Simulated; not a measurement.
Theory: DFT PBE, scalar-relativistic, plane waves, PAW. Several structures of BaHf₂O₄ from a search were relaxed, and the powder pattern of one of them was computed from 10° to 70° in 2θ (λ = 1.5406 Å).

Cu Kα1 powder pattern (kinematic, no thermal factors).
2θ (°) (relative intensity): 13.46 (6), 21.62 (2), 22.34 (20), 26.18 (61), 27.11 (2), 28.99 (100), 31.28 (51), 35.41 (21), 36.90 (13), 41.17 (24), 41.74 (25), 45.60 (19), 46.39 (25), 47.34 (7), 47.85 (6), 49.94 (21), 54.94 (35), 55.86 (12), 58.34 (8), 60.07 (16), 60.96 (7), 63.10 (13), 63.52 (14), 64.92 (6), 67.65 (8), 68.46 (9), 69.70 (6)

**Question.** Which structure gives it?
A. Space group P2/m (No. 10), monoclinic, a = 5.488 Å, b = 3.293 Å, c = 6.567 Å, β = 105.8°. Around Ba lie 6 O at 2.73–2.76 Å, 2 Ba at 3.29 Å and 6 Hf at 3.66–3.67 Å; around Hf on its first site lie 6 O at 2.18–2.21 Å, 6 Hf at 3.20–3.29 Å and 4 Ba at 3.67 Å; O on its first site has 3 Hf at 2.15–2.18 Å and 1 Ba at 2.73 Å; 2 more sites not described.
B. Space group P4/mmm (No. 123), tetragonal, a = 3.984 Å, c = 8.093 Å. Ba is surrounded by 8 O at 2.74 Å and 8 Hf at 3.71 Å; Hf is surrounded by 4 O at 2.06 Å, 1 Hf at 3.27 Å and 4 Ba at 3.71 Å; around O lie 2 Hf at 2.06 Å and 2 Ba at 2.74 Å.
C. Space group Cmmm (No. 65), orthorhombic, a = 4.325 Å, b = 13.145 Å, c = 3.976 Å. Ba is surrounded by 4 O at 2.78 Å, 4 O at 2.98 Å and 8 Hf at 3.67 Å; Hf is surrounded by 5 O at 2.04–2.16 Å, 2 Hf at 3.06 Å and 4 Ba at 3.67 Å; O on its first site has 3 Hf at 2.14–2.16 Å, 6 O at 2.98–3.03 Å and 2 Ba at 2.98 Å; 1 more site not described.

**Answer.** C. Its strongest line, at 2θ = 28.99°, has d = λ/(2 sin θ) = 3.078 Å and is the (1 3 0) reflection of the conventional Cmmm cell with a = 4.325 Å, b = 13.145 Å, c = 3.976 Å. The others have their strongest lines at 14.0° (P2/m); 31.5° (P4/mmm). In energy it is the lowest of those shown.

These are computed cells and needn't be stable.

Cost: 3 of the runs behind this (PBE cell relaxation; inputs of 7 atoms) took 4.9 to 5.7 min of wall time each, on one thread of Intel Xeon Platinum 8259CL (Skylake/Cascade Lake). Launch command: `dft run input.yaml --threads 1 --pin off --max-ram 2560MiB --backend cpu --events-out ev --progress --plain --runs-dir out`. The hosts were shared, so the times are rough. The program was a development build.
